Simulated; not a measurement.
# CuO: relaxation of cell and atoms

These are results of an electronic-structure code, DFT, PBE, PAW with the program's default frozen-core files, scalar-relativistic, not measurements.

Command: `dft run input.yaml --threads 1 --pin off --max-ram 4096MiB --backend cpu --events-out ev --progress --plain --runs-dir out` The run took 75 s on 1 thread of AMD EPYC 7R43 64-Core Processor (Zen 3) (shared host), peak memory 0.43 GiB.

```yaml
crystal:
  lattice:
    - [3.1588556782, 0.0, 0.0]
    - [-1.5794278391, 2.7356492642, 0.0]
    - [0.0, 0.0, 5.1489347554]
  atoms:
    - { symbol: Cu, position: [0.3333333333, 0.6666666667, 0.0] }
    - { symbol: Cu, position: [0.6666666667, 0.3333333333, 0.5] }
    - { symbol: O, position: [0.3333333333, 0.6666666667, 0.376] }
    - { symbol: O, position: [0.6666666667, 0.3333333333, 0.876] }
kpoints:
  mp_grid: { grid: [13, 13, 7] }
scf:
  occupations: { method: fermi_dirac, width: 0.05 }
hamiltonian:
  xc: pbe
  pseudopotentials: { kind: paw }
output:
  forces: true
  stress: true
relax:
  f_tol: 0.005
  max_steps: 80
  cell: {}
```

The cell is built from the wurtzite type as a first guess.

The cutoff is 420 eV; energies and pressures of the walk include the program's estimate of the Pulay term.

Each frame lists the cell vectors (Å), then Cartesian positions (Å) and forces (eV/Å). Free energies count from the first step, -14381.8726 eV.

The walk took 9 evaluations in all; steps that aren't listed are left out.

Step 1: E = 0.0 meV, P = 6.69 GPa

```
cell 3.1589 0.0000 0.0000 -1.5794 2.7356 0.0000 0.0000 0.0000 5.1489
Cu    0.0000    1.8238    0.0000     0.000   0.000   0.131
Cu    1.5794    0.9119    2.5745     0.000   0.000   0.131
O     0.0000    1.8238    1.9360     0.000   0.000  -0.131
O     1.5794    0.9119    4.5105     0.000   0.000  -0.131
```

Step 2: E = -33.1 meV, P = 3.28 GPa

```
cell 3.1654 0.0000 0.0000 -1.5827 2.7413 0.0000 0.0000 0.0000 5.2295
Cu    0.0000    1.8275    0.0081     0.000   0.000   0.140
Cu    1.5827    0.9138    2.6229     0.000   0.000   0.140
O     0.0000    1.8275    1.9582     0.000   0.000  -0.140
O     1.5827    0.9138    4.5729     0.000   0.000  -0.140
```

Step 3: E = -47.3 meV, P = -0.25 GPa

```
cell 3.1662 0.0000 0.0000 -1.5831 2.7420 0.0000 0.0000 0.0000 5.3371
Cu    0.0000    1.8280    0.0242     0.000   0.000   0.119
Cu    1.5831    0.9140    2.6928     0.000   0.000   0.119
O     0.0000    1.8280    1.9825     0.000   0.000  -0.119
O     1.5831    0.9140    4.6511     0.000   0.000  -0.119
```

Step 4: E = -52.3 meV, P = -0.12 GPa

```
cell 3.1537 0.0000 0.0000 -1.5768 2.7312 0.0000 0.0000 0.0000 5.3637
Cu    0.0000    1.8208    0.0438     0.000   0.000   0.000
Cu    1.5768    0.9104    2.7257     0.000   0.000   0.000
O     0.0000    1.8208    1.9729     0.000   0.000   0.000
O     1.5768    0.9104    4.6547     0.000   0.000   0.000
```

Step 5: E = -52.6 meV, P = 0.00 GPa

```
cell 3.1511 0.0000 0.0000 -1.5755 2.7289 0.0000 0.0000 0.0000 5.3671
Cu    0.0000    1.8193    0.0450     0.000   0.000  -0.001
Cu    1.5755    0.9096    2.7285     0.000   0.000  -0.001
O     0.0000    1.8193    1.9731     0.000   0.000   0.001
O     1.5755    0.9096    4.6566     0.000   0.000   0.001
```

Step 6: E = -62.4 meV, P = 0.31 GPa (the cell of the step before, solved again on a basis chosen afresh, hence the jump)

```
cell 3.1511 0.0000 0.0000 -1.5755 2.7289 0.0000 0.0000 0.0000 5.3671
Cu    0.0000    1.8193    0.0450     0.000   0.000  -0.005
Cu    1.5755    0.9096    2.7285     0.000   0.000  -0.005
O     0.0000    1.8193    1.9731     0.000   0.000   0.005
O     1.5755    0.9096    4.6566     0.000   0.000   0.005
```

Question: How does the relaxation end?

Answer: It converges, with a = 3.148 Å, b = 3.148 Å, c = 5.386 Å, α = 90.00°, β = 90.00°, γ = 120.00° (conventional cell, space group P6_3mc). The last solve (on a basis chosen afresh for the final cell, so its energy is not quite comparable) gives E = -62.7 meV, P = 0.00 GPa:
```
cell 3.1479 0.0000 0.0000 -1.5740 2.7262 0.0000 0.0000 0.0000 5.3860
Cu    0.0000    1.8175    0.0475     0.000   0.000   0.000
Cu    1.5740    0.9087    2.7405     0.000   0.000   0.000
O     0.0000    1.8175    1.9776     0.000   0.000   0.000
O     1.5740    0.9087    4.6706     0.000   0.000   0.000
```
